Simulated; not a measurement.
System: HgAsOs (fluorite prototype, strained and with displaced atoms), 3 atoms in the cell.

Computed with PBE, all-electron LAPW, point nucleus.

k-mesh 2×2×2 shifted by (0.5, 0.5, 0.5) steps; Fermi–Dirac smearing of 0.15 eV; no spin polarisation; no spin–orbit coupling.

```
Os Hg As
1.0
    -3.21145    0.09762    3.49804
    -0.07452    3.48568    3.52115
    -3.23110    3.48221    0.07798
Os Hg As
1 1 1
Direct
  0.02171 0.71315 0.78423
  0.17118 0.00543 0.00383
  0.66452 0.50023 0.51201
```

(1) Is the cell under compression or tension, and by how much?

(2) Which atom feels the largest force? Give all forces.

Results:

(1) The pressure is -11.92 GPa, so at these settings the cell is stretched and would shrink.

(2) As3, 0.839 eV/Å.

```tsv
atom	Fx (eV/Å)	Fy (eV/Å)	Fz (eV/Å)
Os1	0.564	-0.065	0.519
Hg2	-0.323	0.370	0.224
As3	-0.241	-0.305	-0.743
```

The k-mesh is coarse, so these values belong to this mesh and can lie far from the converged ones. The elements were drawn onto a prototype; most such cells aren't known phases. Spin polarisation is left out, and a magnetic state may lie lower.
